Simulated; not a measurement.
**Ca7GdF16: reading a single point**

```yaml
crystal:
  lattice:
    - [0.00000, 5.50126, 5.50126]
    - [5.50126, 0.00000, 5.50126]
    - [5.50126, 5.50126, 0.00000]
  atoms:
    - { symbol: Gd, position: [0.00000, 0.00000, 0.00000] }
    - { symbol: Ca, position: [0.00000, 0.00000, 0.50000] }
    - { symbol: Ca, position: [0.00000, 0.50000, 0.00000] }
    - { symbol: Ca, position: [0.00000, 0.50000, 0.50000] }
    - { symbol: Ca, position: [0.50000, 0.00000, 0.00000] }
    - { symbol: Ca, position: [0.50000, 0.00000, 0.50000] }
    - { symbol: Ca, position: [0.50000, 0.50000, 0.00000] }
    - { symbol: Ca, position: [0.50000, 0.50000, 0.50000] }
    - { symbol: F, position: [0.12500, 0.12500, 0.12500] }
    - { symbol: F, position: [0.12500, 0.12500, 0.62500] }
    - { symbol: F, position: [0.12500, 0.62500, 0.12500] }
    - { symbol: F, position: [0.12500, 0.62500, 0.62500] }
    - { symbol: F, position: [0.62500, 0.12500, 0.12500] }
    - { symbol: F, position: [0.62500, 0.12500, 0.62500] }
    - { symbol: F, position: [0.62500, 0.62500, 0.12500] }
    - { symbol: F, position: [0.62500, 0.62500, 0.62500] }
    - { symbol: F, position: [0.37500, 0.37500, 0.37500] }
    - { symbol: F, position: [0.37500, 0.37500, 0.87500] }
    - { symbol: F, position: [0.37500, 0.87500, 0.37500] }
    - { symbol: F, position: [0.37500, 0.87500, 0.87500] }
    - { symbol: F, position: [0.87500, 0.37500, 0.37500] }
    - { symbol: F, position: [0.87500, 0.37500, 0.87500] }
    - { symbol: F, position: [0.87500, 0.87500, 0.37500] }
    - { symbol: F, position: [0.87500, 0.87500, 0.87500] }
```

Method: PBE, with U_eff = 3.05 eV on Gd f (all-electron-ortho-atomic projectors), collinear spin; PAW, plane waves to 420 eV, 3×3×3 Γ-centred mesh, fermi-dirac occupations (width 0.0149 eV), atoms fixed. The cell carries a charge of +1 e on a uniform background.

Magnetic state (reached from a saved solution, and it need not be the lowest): Gd1 up.

What do density and ELF say about some of the short contacts?

Gd–F at 2.38 Å: least valence density 0.33 e/Å³ and ELF 0.11 there. Ca–F at 2.38 Å: least valence density 0.21 e/Å³ and ELF 0.05 there, a closed-shell (ionic or weak) contact. F–F at 2.75 Å: least valence density 0.09 e/Å³ and ELF 0.03 there, a closed-shell (ionic or weak) contact. Both are smooth PAW fields, read partly inside the augmentation spheres.

How large are the moments?

Gd1 +6.99 μB of spin moment in Bader basins; net size 7.00 μB a cell.

What is the band gap?

The gap on the k mesh is 5.29 eV; the mesh may miss the band edges, so the true gap of this level can be smaller.

Which element gives electrons and which takes them?

Bader charges in e: Ca +1.68, Gd +2.33, F -0.82. In the mean Gd gives up most and F takes most.

Origin: a cell with a point defect, so it need not be a known compound. Caveats: an odd or shifted mesh can miss the band edges, so this level's true gap may be smaller; charged cell with a uniform background.

Timing: the run behind this (24 atoms in its input) took 43 s on 4 threads (processor not recorded). The program was a development build.
